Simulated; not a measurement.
**Polymorphs of Si₄Ge₂Ru**

The calculation used an electronic-structure code, DFT PBE, scalar-relativistic, plane waves, PAW. All cells share a 420 eV cutoff and Γ-centred k meshes spaced at most about 0.3 Å⁻¹ (about 0.25 or finer for metals, 2π included). No spin polarisation.

The zero of energy is the elements' standard structures at the same level; no fitted shifts are applied.

All energies are static (0 K, no zero-point motion). Larger cells and other orderings weren't all tried, so the list isn't exhaustive. For metals, differences of a few meV/atom aren't resolved.

Invented guesses were relaxed alike, and ends that match in structure were merged. ΔE counts from the first row. Coordination counts Ge or Si atoms around Ru (for each partner element, those within 1.25 times its shortest distance or 1.15 times the sum of covalent radii, where it is the nearest in units of that sum or under 1.3; a plus sign parts groups by distance over the sum of covalent radii). The ends were matched against large subsets of the Crystallography Open Database and the Materials Project, so a missing match doesn't prove that a structure is unreported.

```json
{"#": "1", "reached from": "a cell proposed by chemical analogy", "type and space group": "Cmcm (No. 63)", "atoms": "14", "Å³/atom": "16.4", "coordination": "Ru 8", "ΔE (meV/atom)": "0", "gap on mesh (eV)": "0.00", "in databases": "no match"}
{"#": "2", "reached from": "a cell proposed by chemical analogy", "type and space group": "Cmcm (No. 63)", "atoms": "14", "Å³/atom": "16.1", "coordination": "Ru 8+2", "ΔE (meV/atom)": "60", "gap on mesh (eV)": "0.00", "in databases": "no match"}
{"#": "3", "reached from": "Rb2TeSe4 type (C2/m)", "type and space group": "C2/m (No. 12)", "atoms": "7", "Å³/atom": "18.2", "coordination": "Ru 8", "ΔE (meV/atom)": "63", "gap on mesh (eV)": "0.00", "in databases": "no match"}
{"#": "4", "reached from": "a cell proposed by chemical analogy", "type and space group": "Cmcm (No. 63)", "atoms": "14", "Å³/atom": "15.8", "coordination": "Ru 10", "ΔE (meV/atom)": "85", "gap on mesh (eV)": "0.00", "in databases": "no match"}
```

The lowest: Space group Cmcm (No. 63), orthorhombic, a = 7.986 Å, b = 7.940 Å, c = 7.237 Å. Si on a site of symmetry m is surrounded by 1 Ru at 2.43 Å, 2 Si at 2.52 Å, 2 Ge at 2.68 Å, 2 Ge at 2.95 Å and 2 Si at 3.06 Å; Si on a site of symmetry 2 has 2 Ru at 2.50 Å, 3 Si at 2.52–2.58 Å, 4 Ge at 2.99–3.00 Å and 2 Si at 3.06 Å; Ge is surrounded by 1 Ru at 2.53 Å, 1 Ge at 2.58 Å, 2 Si at 2.68 Å, 6 Si at 2.95–3.00 Å and 1 Ge at 3.23 Å; around Ru lie 6 Si at 2.43–2.50 Å and 2 Ge at 2.53 Å. Its energy over the elements is +0.05 eV/atom. The separate elements lie lower, so it is unstable against them. An observed structure of this formula, if there is one, may be missing.

```xyz
14
Lattice="3.9928 -3.9700 0.0000 3.9928 3.9700 0.0000 0.0000 0.0000 7.2367" Properties=species:S:1:pos:R:3 pbc="T T T"
Si    2.1315   -1.6548    5.4276
Si    5.8542   -1.6548    5.4276
Si    2.1315    1.6548    1.8092
Si    5.8542    1.6548    1.8092
Si    5.2834    0.0000    3.6184
Si    5.2834    0.0000    0.0000
Si    2.7023    0.0000    3.6184
Si    2.7023    0.0000    0.0000
Ge    3.9928    2.6968    3.4233
Ge    3.9928    2.6968    0.1951
Ge    3.9928   -2.6968    3.8134
Ge    3.9928   -2.6968    7.0417
Ru    3.9928   -1.1526    1.8092
Ru    3.9928    1.1526    5.4276
```

The second: Space group Cmcm (No. 63), orthorhombic, a = 7.100 Å, b = 8.190 Å, c = 7.743 Å. Si on a site of symmetry m is surrounded by 1 Ru at 2.49 Å, 2 Si at 2.56 Å, 2 Ge at 2.64 Å, 2 Ge at 2.81 Å and 3 Si at 2.98–3.01 Å; Si on a site of symmetry 2 has 2 Si at 2.56 Å, 2 Ru at 2.58 Å, 2 Ge at 2.67 Å, 3 Si at 2.94–3.01 Å and 2 Ge at 3.05 Å; around Ge lie 1 Ru at 2.57 Å, 6 Si at 2.64–2.81 Å, 1 Ge at 2.79 Å, 1 Ru at 3.04 Å and 2 Si at 3.05 Å; Ru has 6 Si at 2.49–2.58 Å, 2 Ge at 2.57 Å and 2 Ge at 3.04 Å. Counting Ge or Si atoms around Ru, the first has Ru 8 and the second has Ru 8+2. The first holds Si–Si chains (shortest 2.52 Å) and Ge–Ge pairs (shortest 2.58 Å); in the second the shortest Si–Si distance is 2.56 Å, near bonding range too and the shortest Ge–Ge distance is 2.79 Å, near bonding range too. Cells relaxed within their symmetry can be saddle points. Some candidate types were left out of the draw beforehand, so a known form may be missing.
